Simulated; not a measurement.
# Se vacancy in EuSe, calculated

Computed with a plane-wave PAW code (scalar-relativistic, PAW set soft_2): PBEsol, collinear spin, 420 eV cutoff, k-mesh 3×3×3.

The relaxed host crystal (no gap at this level of theory):

```
CELL_PARAMETERS angstrom
0.00000 2.98642 2.98642
2.98642 0.00000 2.98642
2.98642 2.98642 0.00000
ATOMIC_POSITIONS crystal
Eu 0.50000 0.50000 0.50000
Se 0.00000 0.00000 0.00000
```

Supercell of 16 atoms, rows of the matrix [[2,-2,0],[0,-2,2],[0,-2,0]] times the cell vectors; Se vacancy at (0.000, 0.000, 0.000) in fractions of the cell above. Atoms are relaxed at the host's cell. The cell loses 1 of its 8 Se, so this is a heavily defective crystal.

Problem. How does the lattice relax around the defect?

Solution. Distances from the empty Se site (Å), by shell of the perfect crystal:

| shell | perfect crystal | relaxed, charge 0 |
| --- | --- | --- |
| 6 Eu | 2.99 | 3.02 |

```tsv
charge	moment of the cell (μB)	gap of the cell on the mesh (eV)
0	57.30	0.00
```

At charge 0 the unpaired electrons sit on atoms with moments (μB): 8 Eu of 6.73 to 6.79.

Formation energy of the neutral defect: 4.70 eV, taking atoms from and to the elements' standard states (no corrections for gases), so it belongs to those chemical potentials alone.

Caveats: 4f shell without a U, which puts 4f levels too near the Fermi level; open f or d shells may hold a state above the lowest; small supercell, so energies and levels can be off by tenths of an eV; the atoms kept the symmetry of the start, so a distorted state could lie lower.

Wall-clock times, where recorded: PBEsol cell relaxation (2 atoms), 1.9 s; PBEsol single point (16 atoms), 4.5 s; PBEsol relaxation (15 atoms), 9.8 s. They ran on 8 threads of AMD EPYC 9R45 (Zen 5). Launch command: `dft run input.yaml --threads 8 --pin off --max-ram 14336MiB --backend cpu --events-out ev --progress --plain --runs-dir out`. This isn't a like-for-like benchmark. The machines were shared, so the times are rough. The program was a development build.
